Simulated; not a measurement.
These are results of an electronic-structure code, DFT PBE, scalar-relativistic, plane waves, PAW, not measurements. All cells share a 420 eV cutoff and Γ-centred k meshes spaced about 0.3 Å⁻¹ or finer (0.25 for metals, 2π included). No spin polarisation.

A search over trial structures of Si4Mo3 gave this relaxed cell.

```
CELL_PARAMETERS angstrom
-1.59887 1.59887 9.51574
1.59887 -1.59887 9.51574
1.59887 1.59887 -9.51574
ATOMIC_POSITIONS crystal
Si 0.43105 0.43105 0.00000
Si 0.56895 0.56895 0.00000
Si 0.85866 0.85866 0.00000
Si 0.14134 0.14134 0.00000
Mo 0.00000 0.00000 0.00000
Mo 0.29424 0.29424 0.00000
Mo 0.70576 0.70576 0.00000
```

Question: Is it a true minimum?

Answer: As far as tested, yes. The phonons at Γ show no imaginary mode. (Phonon run: 14×14×14 k mesh, Gaussian smearing of 0.10 eV.) After random moves of the atoms it relaxes back. Other q points weren't tested. The optical modes at Γ run from 161 to 417 cm⁻¹. Around Si on its first site lie 5 Mo at 2.60–2.61 Å, 5 Si at 2.62–2.65 Å and 4 Si at 3.20 Å; Si on its second site is surrounded by 5 Mo at 2.57–2.69 Å, 4 Si at 2.65 Å, 1 Mo at 2.91 Å and 4 Si at 3.20 Å; Mo on a site of symmetry 4/mmm has 10 Si at 2.61–2.69 Å and 4 Mo at 3.20 Å; Mo on a site of symmetry 4mm is surrounded by 5 Si at 2.57–2.60 Å, 4 Mo at 2.82 Å, 1 Si at 2.91 Å and 4 Mo at 3.20 Å.

Phonons of metals hang on the k mesh and the smearing.

Wall times, where recorded: PBE cell relaxation (7 atoms), 3 min on one thread; PBE phonon run, 15 min on 3 threads. They ran on Intel Xeon 6975P-C (Granite Rapids). Launch command of the longer: `dft run input.yaml --threads 3 --pin off --max-ram 7680MiB --backend cpu --events-out ev --progress --plain --runs-dir out`. Each time covers all that its run computed. The hosts were shared with other jobs. The program was a development build.
